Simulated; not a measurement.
Relaxing cobalt (simple cubic)

The calculation used an electronic-structure code, DFT, PBEsol, plane waves (420 eV) with PAW, scalar-relativistic. The PAW files were generated under PBE, with cores re-solved for the functional.

k-point mesh 12×12×12, Fermi-Dirac smearing 0.05 eV, starting moments 1.70, -1.70 μB. Cell and atoms relax.

Starting structure:

```yaml
crystal:
  lattice:
    - [0.0, 2.286848805, 2.286848805]
    - [2.286848805, 0.0, 2.286848805]
    - [2.286848805, 2.286848805, 0.0]
  atoms:
    - { symbol: Co, position: [0.0, 0.0, 0.0], spin: 1.7 }
    - { symbol: Co, position: [0.5, 0.5, 0.5], spin: -1.7 }
hamiltonian:
  xc: pbesol
  pseudopotentials:
    kind: paw
    paw:
      Co: "pseudopotentials/Co.paw"
basis:
  ecutwfc: 420
  fft_grid_basis: typed
kpoints:
  mp_grid: { grid: [12, 12, 12], shift: [0, 0, 0] }
magnetization:
  spin_polarized: true
scf:
  occupations: { method: fermi_dirac, width: 0.05 }
relax:
  max_steps: 60
  f_tol: 0.01
  cell: {}
```

Q: The pressure at the start is -9.7 GPa. By how much does the volume change?

A: From 11.96 to 11.35 Å³ per atom, -5.1 %. The final cell has a = 2.248 Å.

Q: How much energy does the relaxation gain?

A: 19.4 meV per atom.

Q: Which magnetic state does it end in?

A: non-magnetic.

Timing: the PBEsol relaxation behind this (2 atoms in its input) needed 10 s (wall time) on 2 threads of Arm Neoverse V2. The host was shared, and the program was a development build.
